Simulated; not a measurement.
# BeSiCl: from a guess to a relaxed structure

These are results of DFT PBE, scalar-relativistic, plane waves, PAW, not measurements. Cutoff 420 eV, Gaussian smearing, Γ-centred meshes. Cell and atoms relax first on a coarse mesh and then on a finer one. In between, the cell is made exact in the group found at 0.06 Å. In metals the finer mesh still leaves noise of several meV/atom or more. The steps can't lower the symmetry of their start. No spin polarisation.

Recipe of this trial structure of BeSiCl: random cell by space group and Wyckoff sites (P3m1, No. 156). The dimensions are guesses.

```
Be Si Cl
1.0
     3.59994    0.00000    0.00000
    -1.79997    3.11764    0.00000
     0.00000    0.00000    4.81115
Be Si Cl
1 1 1
Direct
  0.00000 0.00000 0.70308
  0.33333 0.66667 0.21876
  0.66667 0.33333 0.04836
```

Energies over the elements count from the elements' standard structures at the same level (Cl₂ as a molecule), with no fitted energy shifts.

Task: Describe the relaxed structure.

Result: The symmetry stays P3m1 (No. 156). The volume per atom grows by 6.0 %, from 18.0 to 19.1 Å³. The shortest distance goes from 2.23 Å (Si–Cl) to 2.12 Å (Be–Cl). The ratio c/a of the conventional cell changes by a factor of 1.86. The energy falls by about 1.6 eV/atom (the start's value is from the coarse mesh). The end is written in a standard setting, so origin, axes and order of atoms can differ from the start's. Conventional cell: a = 2.982 Å, c = 7.432 Å. Be is surrounded by 3 Cl at 2.12 Å and 3 Si at 2.58 Å; Si has 3 Be at 2.58 Å and 6 Si at 2.98 Å; around Cl lie 3 Be at 2.12 Å.

```cif
data_structure
_symmetry_space_group_name_H-M 'P 1'
_symmetry_Int_Tables_number 1
_cell_length_a 2.9819
_cell_length_b 2.9819
_cell_length_c 7.4321
_cell_angle_alpha 90.000
_cell_angle_beta 90.000
_cell_angle_gamma 120.000
_cell_volume 57.23
loop_
_atom_site_label
_atom_site_type_symbol
_atom_site_fract_x
_atom_site_fract_y
_atom_site_fract_z
_atom_site_occupancy
Be1 Be 0.00000 0.00000 0.68692 1
Si1 Si 0.33333 0.66667 0.42905 1
Cl1 Cl 0.66667 0.33333 0.85423 1
```

Task: Give its energy and gap.

Result: The formation energy is 0.00 eV/atom and the gap on the 18×18×8 mesh of the 3-atom cell is 0 eV (a metal).

The formation energy is too near zero to say whether this cell lies below the elements.

The last run used Gaussian smearing of 0.10 eV. For metals, differences of a few meV/atom aren't resolved. Weakly bound directions are ill-defined at this level, which has no dispersion term. An odd number of electrons in the primitive cell allows no gap without spin; a larger cell or a magnetic state could open one. The cell is a metal run without spin; a magnetic state may lie lower. Symmetry constrained the relaxation, so the result can be a saddle point. In all, the 3 runs took 3.8 min on 1 thread of Arm Neoverse V1, with other jobs on the host.
